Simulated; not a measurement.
# LuSe (rocksalt): response to moved atoms and strain

How does LuSe (rocksalt) push back when it is distorted? Each run changes the relaxed cell in one way.

Method: DFT PBE with spin–orbit coupling, plane waves, PAW.

4 further runs of the same task are left out: 3 that didn't finish, 1 set aside as unsound or not needed.

**1. The starting structure**

Symmetry: Fm-3m, No. 225, cubic system. Conventional cell: a = 5.635 Å, b = 5.635 Å, c = 5.635 Å, α = 90.00°, β = 90.00°, γ = 90.00°. Lu (site symmetry m-3m) is surrounded by 6 Se at 2.82 Å. Around Se (site symmetry m-3m) lie 6 Lu at 2.82 Å.

Coordinates:

```cif
data_structure
_symmetry_space_group_name_H-M 'Fm-3m'
_symmetry_Int_Tables_number 225
_cell_length_a 5.6346
_cell_length_b 5.6346
_cell_length_c 5.6346
_cell_angle_alpha 90.000
_cell_angle_beta 90.000
_cell_angle_gamma 90.000
_cell_volume 178.89
loop_
_atom_site_label
_atom_site_type_symbol
_atom_site_symmetry_multiplicity
_atom_site_Wyckoff_symbol
_atom_site_fract_x
_atom_site_fract_y
_atom_site_fract_z
_atom_site_occupancy
Lu1 Lu 4 b 0.50000 0.00000 0.00000 1
Se1 Se 4 a 0.00000 0.00000 0.00000 1
```

This cell comes from an earlier session at PBE with spin–orbit coupling: 22.361 Å³/atom at 0.00 GPa, on a 10×10×10 mesh.

The changes: atom 2 (Se) moved 0.02 Å along y; strain e5 = +0.02, atoms carried along.

**2. Atom 2 (Se) moved 0.02 Å along y**

The input, input.yaml:

```yaml
crystal:
  lattice:
    - [0.0, 2.817285624, 2.817285624]
    - [2.817285624, 0.0, 2.817285624]
    - [2.817285624, 2.817285624, 0.0]
  atoms:
    - { symbol: Lu, position: [0.5, 0.5, 0.5] }
    - { symbol: Se, position: [0.0035495159, -0.0035495159, 0.0035495159] }
basis:
  ecutwfc: 420
  ecutrho_ratio: 4
kpoints:
  mp_grid: { grid: [10, 10, 10] }
hamiltonian:
  xc: pbe
scf:
  occupations: { method: gaussian, width: 0.05 }
output:
  forces: true
  stress: true
  eigenvalues: true
  populations: true
  hubbard: { sites: [{ species: Lu, l: f }] }
  write_density: true
  write_potential: true
  elf: true
  volumetric_format: npy
magnetization:
  noncollinear: true
  spin_orbit: true
```

Run with:

```
dft run input.yaml --threads 4 --pin off --max-ram 8192MiB --backend cpu --events-out ev --progress --plain --runs-dir out
```

The runs that follow: Strain e5 = +0.02, atoms carried along.

What does the calculation give? Wanted: for each run, change; change of free energy; largest force; largest change of stress.

As calculated:

| change | change of free energy (meV/atom) | largest force (eV/Å) | largest change of stress (GPa) |
| --- | --- | --- | --- |
| atom 2 (Se) moved 0.02 Å along y | 0.62 | 0.123 | 0.05 |
| strain e5 = +0.02, atoms carried along | 0.05 | 0.000 | 0.07 |

Moving atom 2 by 0.02 Å meets a restoring force of 0.123 eV/Å along the move, a force constant of about 6.2 eV/Å². The strain e5 = +0.02 changes that stress component by -0.07 GPa (compression positive), a ratio of 3 GPa; that is a secant over a finite strain with the atoms carried along, not the elastic constant. No change lowers the energy by more than 0.5 meV/atom; other distortions weren't tried.

Timing: 3 timed runs behind this (inputs of 2 atoms) needed 49 to 69 s of wall time each, on 4 threads of AMD EPYC (Zen 3). The hosts were shared, and the program was a development build.
